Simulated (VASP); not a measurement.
# CaBi2: single point with PBE

Crystal: CaBi2.

```
Ca Bi
1.0
    -2.93212    2.93212    3.19678
     2.93212   -2.93212    3.19678
     2.93212    2.93212   -3.19678
Ca Bi
1 2
Cartesian
  -0.0313 -0.0207 0.0229
  -0.0248 2.9185 1.5925
  2.8915 -0.0322 1.6328
```

The cell was built by a generator and needn't be a form met in nature.

The cell isn't the ideal one: atoms moved at random, drawn with an rms of 0.05 Å.

```json
{
 "Program": "VASP 6.6.1",
 "Task": "single point",
 "Functional": "PBE",
 "Potentials or basis": "VASP PAW PBE potentials, release 64 (Ca_sv, Bi_d)",
 "Cutoff": "520 eV",
 "k mesh": "7 × 7 × 7",
 "Occupations": "fermi-dirac, width 0.05 eV",
 "Spin": "no spin polarisation",
 "Further INCAR settings": "ALGO = Normal; EDIFF = 1e-07; NBANDS = 27"
}
```

| Item | Value |
| --- | --- |
| Pressure | 0.1 GPa |
| Largest force | 0.036 eV/Å |
| Band gap on the k mesh | none (metal or under the smearing width) |

Forces in eV/Å, atoms in the order of the input:
```
Ca  -0.005 -0.008 -0.013
Bi  -0.009 -0.010  0.034
Bi   0.014  0.018 -0.021
```

Stress tensor (GPa, compression positive):
```
-0.27  0.00  0.06
 0.00  0.06 -0.07
 0.06 -0.07  0.43
```

Levels at points of the mesh, in eV from the Fermi level:
```
           k point  band 17  band 18  band 19  band 20  band 21  band 22  band 23  band 24
(0.00, 0.00, 0.00)    -3.04    -1.13    -1.12     0.03     0.06     2.19     2.22     3.92
```

Run time: 4.9 min on 1 thread of Intel(R) Xeon(R) 6975P-C (Granite Rapids), with other jobs on the host, peak memory 0.57 GiB.

Caveat: spin-orbit coupling is left out, which moves the levels of the heavy elements.
